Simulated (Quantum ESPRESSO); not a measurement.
# GaAs: equation of state with PBE

The system is GaAs.

```
CELL_PARAMETERS angstrom
5.45633 0.00000 0.00000
0.00000 2.45426 2.07716
0.00000 -2.45426 2.07716
ATOMIC_POSITIONS crystal
Ga 0.00000 0.13801 0.13801
As 0.00000 0.69430 0.69430
```

The cell was built by a generator and needn't be a form met in nature.

```yaml
Program: Quantum ESPRESSO 7.5
Task: equation of state
Functional: PBE
Potentials_or_basis: SSSP 1.3 efficiency PBE
Cutoff: 952 eV
Density_cutoff: 7619 eV
k_mesh: 5 × 8 × 8
Occupations: fermi-dirac, width 0.05 eV
Spin: no spin polarisation
Mixing_beta: 0.5
Most_SCF_iterations: 120
SCF_threshold: 4e-10 Ry
```

| Item | Value |
| --- | --- |
| Equilibrium volume | outside the volumes run |

Energy against volume, from the lowest point:
| volume (Å³/atom) | energy (meV/atom) |
| --- | --- |
| 26.147 | 827.48 |
| 26.703 | 658.79 |
| 27.259 | 503.84 |
| 27.816 | 361.46 |
| 28.372 | 230.64 |
| 28.928 | 110.43 |
| 29.485 | 0.00 |

All runs of the series together: 14 min on 1 thread of Intel(R) Xeon(R) Platinum 8259CL CPU @ 2.50GHz (Skylake/Cascade Lake), with other jobs on the host.

Caveat: this functional lacks dispersion, which binds the layers, so the pressure and a relaxed spacing across them are unreliable.
